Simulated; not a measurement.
These are results of DFT PBE, scalar-relativistic, plane waves, PAW, not measurements. Settings: cutoff 420 eV, Γ-centred meshes spaced at most about 0.3 Å⁻¹, and about 0.25 Å⁻¹ or finer for metals (2π included), Gaussian smearing. Collinear spin in cells that started with moments and kept them past the coarse steps, no spin elsewhere.

Each of these unrelaxed guesses is relaxed in cell and atoms within its symmetry. A guess keeps its type if space group and coordination stay and the shape of the cell changes little (axis ratios within about 15 %, angles within 6°); the volume may change.

1. TiW2C3 (collinear spin from parallel moments)

```
CELL_PARAMETERS angstrom
3.25401 0.00000 0.00000
-1.62700 2.81805 0.00000
0.00000 0.00000 9.52725
ATOMIC_POSITIONS crystal
Ti 0.00000 0.00000 0.50000
W 0.00000 0.00000 0.83333
W 0.00000 0.00000 0.16667
C 0.66667 0.33333 0.00000
C 0.66667 0.33333 0.33333
C 0.66667 0.33333 0.66667
```

2. TiW2C3

```
CELL_PARAMETERS angstrom
2.81863 1.62734 3.17444
-2.81863 1.62734 3.17444
0.00000 -3.25467 3.17444
ATOMIC_POSITIONS crystal
Ti 0.50000 0.50000 0.50000
W 0.83333 0.83333 0.83333
W 0.16667 0.16667 0.16667
C 0.33333 0.66667 0.00000
C 0.66667 0.00000 0.33333
C 0.00000 0.33333 0.66667
```

3. Zr3S2

```
CELL_PARAMETERS angstrom
-2.65845 2.65845 4.07300
2.65845 -2.65845 4.07300
2.65845 2.65845 -4.07300
ATOMIC_POSITIONS crystal
Zr 0.72381 0.72381 0.00000
Zr 0.27619 0.27619 0.00000
Zr 0.00000 0.00000 0.00000
S 0.75000 0.25000 0.50000
S 0.50000 0.50000 0.00000
```

4. Hf3GeW

```
CELL_PARAMETERS angstrom
4.64935 0.00000 0.00000
0.00000 4.64935 0.00000
0.00000 0.00000 4.64935
ATOMIC_POSITIONS crystal
Hf 0.50000 0.50000 0.00000
Hf 0.00000 0.50000 0.50000
Hf 0.50000 0.00000 0.50000
Ge 0.00000 0.00000 0.00000
W 0.50000 0.50000 0.50000
```

**Question.** Which guesses survive the relaxation?

**Answer.** Guesses 1, 2 and 4 keep their type.

```tsv
guess	kept	start group	end group	V start (Å³/atom)	V end	b/a and c/a, end over start	nearest neighbours start	nearest neighbours end
1	yes	P-6m2	P-6m2	14.6	10.6	1.00, 0.98	C 6, Ti 6, W 6	C 6, Ti 6, W 6
2	yes	R32	R32	14.6	10.5	1.00, 0.98	C 6, Ti 6, W 6	C 6, Ti 6, W 6
3	no	I-4m2	I-4m2	23.0	21.7	1.00, 3.20	S 2/4, Zr 1/2	S 4/6, Zr 3/4
4	yes	Pm-3m	Pm-3m	20.1	25.8	1.00, 1.00	Ge 12, Hf 2, W 6	Ge 12, Hf 2, W 6
```

Neighbours count within 15 % of an atom's shortest distance; end groups are read at 0.02 Å (0.05 Å in metals).

Spin–orbit coupling, which can matter for Hf and W, is left out. A magnetic state wasn't ruled out in cells without spin, among them Hf3GeW Pm-3m. Another magnetic order may lie lower. Cells relaxed within their symmetry can be saddle points.

In counts of neighbours, a slash parts the counts of unlike sites.

Timing: 4 of the runs behind this (PBE cell relaxation; inputs of 5 to 6 atoms) took 78 s to 6 min of wall time each, on one thread of various Arm Neoverse and Intel Xeon processors. Launch command: `dft run input.yaml --threads 1 --pin off --max-ram 2560MiB --backend cpu --events-out ev --progress --plain --runs-dir out`. The hosts were shared, so the times are rough. The program was a development build.
